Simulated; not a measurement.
This is a relaxation of cell and atoms with the program on MoSTe as a Janus 2H monolayer; the level of theory is LDA. It starts from the PBE minimum.

```yaml
crystal:
  lattice:
    - [3.3674120726, 0.0, 0.0]
    - [-1.6837060363, 2.9162643999, 0.0]
    - [0.0, 0.0, 31.0533502432]
  atoms:
    - { symbol: Mo, position: [0.3333333333, 0.6666666667, 0.2944599759] }
    - { symbol: S, position: [0.6666666667, 0.3333333333, 0.3418580752] }
    - { symbol: Te, position: [0.6666666667, 0.3333333333, 0.2331533518] }
  periodic: [true, true, false]
kpoints:
  mp_grid: { grid: [12, 12, 1] }
hamiltonian:
  xc: lda
scf:
  occupations: { method: fermi_dirac, width: 0.02 }
relax:
  f_tol: 0.005
  cell: {}
output:
  write_density: true
  write_potential: true
  elf: true
  volumetric_format: npy
```

The trajectory has 7 recorded frames, each with fractional positions and then forces in eV/Å along x, y and z. The last, and any step after a large change of cell, is solved on a basis re-selected at its cell; pressure is positive in compression.

Step 1: energy 0.0 meV/atom from step 1, largest force component 0.631 eV/Å; a = 3.367 Å, b = 3.367 Å, c = 31.053 Å, α = 90.00°, β = 90.00°, γ = 120.00°
```
Mo 0.3333 0.6667 0.2945     0.000   0.000  -0.029
S  0.6667 0.3333 0.3419     0.000   0.000  -0.602
Te 0.6667 0.3333 0.2332     0.000   0.000   0.631
```

Step 2 (rejected): energy +11.4 meV/atom from step 1, largest force component 1.828 eV/Å; a = 3.282 Å, b = 3.282 Å, c = 31.053 Å, α = 90.00°, β = 90.00°, γ = 120.00°
```
Mo 0.3333 0.6667 0.2932     0.000   0.000   1.570
S  0.6667 0.3333 0.3403     0.000   0.000   0.259
Te 0.6667 0.3333 0.2360     0.000   0.000  -1.828
```

Step 3: energy -19.7 meV/atom from step 1, largest force component 0.121 eV/Å; a = 3.325 Å, b = 3.325 Å, c = 31.053 Å, α = 90.00°, β = 90.00°, γ = 120.00°
```
Mo 0.3333 0.6667 0.2944     0.000   0.000  -0.042
S  0.6667 0.3333 0.3413     0.000   0.000  -0.079
Te 0.6667 0.3333 0.2338     0.000   0.000   0.120
```

Step 4: energy -21.9 meV/atom from step 1, largest force component 0.146 eV/Å; a = 3.278 Å, b = 3.278 Å, c = 31.053 Å, α = 90.00°, β = 90.00°, γ = 120.00°
```
Mo 0.3333 0.6667 0.2943     0.000   0.000   0.117
S  0.6667 0.3333 0.3419     0.000   0.000  -0.146
Te 0.6667 0.3333 0.2333     0.000   0.000   0.029
```

Step 5: energy -22.6 meV/atom from step 1, largest force component 0.036 eV/Å; a = 3.292 Å, b = 3.292 Å, c = 31.053 Å, α = 90.00°, β = 90.00°, γ = 120.00°
```
Mo 0.3333 0.6667 0.2944     0.000   0.000  -0.036
S  0.6667 0.3333 0.3415     0.000   0.000   0.028
Te 0.6667 0.3333 0.2336     0.000   0.000   0.007
```

Step 6: energy -22.6 meV/atom from step 1, largest force component 0.005 eV/Å; a = 3.293 Å, b = 3.293 Å, c = 31.053 Å, α = 90.00°, β = 90.00°, γ = 120.00°
```
Mo 0.3333 0.6667 0.2944     0.000   0.000   0.005
S  0.6667 0.3333 0.3415     0.000   0.000  -0.003
Te 0.6667 0.3333 0.2336     0.000   0.000  -0.002
```

Step 7: energy -22.5 meV/atom from step 1, largest force component 0.005 eV/Å; a = 3.293 Å, b = 3.293 Å, c = 31.053 Å, α = 90.00°, β = 90.00°, γ = 120.00°
```
Mo 0.3333 0.6667 0.2944     0.000   0.000   0.005
S  0.6667 0.3333 0.3415     0.000   0.000  -0.003
Te 0.6667 0.3333 0.2336     0.000   0.000  -0.003
```

The walk took 6 steps and changed the area by -4.4 %. The last SCF, on a fresh basis, lies 22.5 meV an atom below the first. At the end: the sheet's in-plane cell has a = 3.293 Å, b = 3.293 Å (γ = 120.0°), and its outermost atoms lie 3.35 Å apart along the normal. Around Mo lie 3 S at 2.40 Å and 3 Te at 2.68 Å; around S lie 3 Mo at 2.40 Å; around Te lie 3 Mo at 2.68 Å and 6 Te at 3.29 Å.

Note: simulated data, non-magnetic, for a generated structure that need not be the stable one.

One of the runs behind this, the PBE band structure (3 atoms in its input), needed 7.4 s of wall time on 2 threads (processor not recorded). Launch command: `dft run input.yaml --threads 2 --pin off --max-ram 18432MiB --backend cpu --events-out ev --progress --plain --runs-dir out`. The program was a development build.
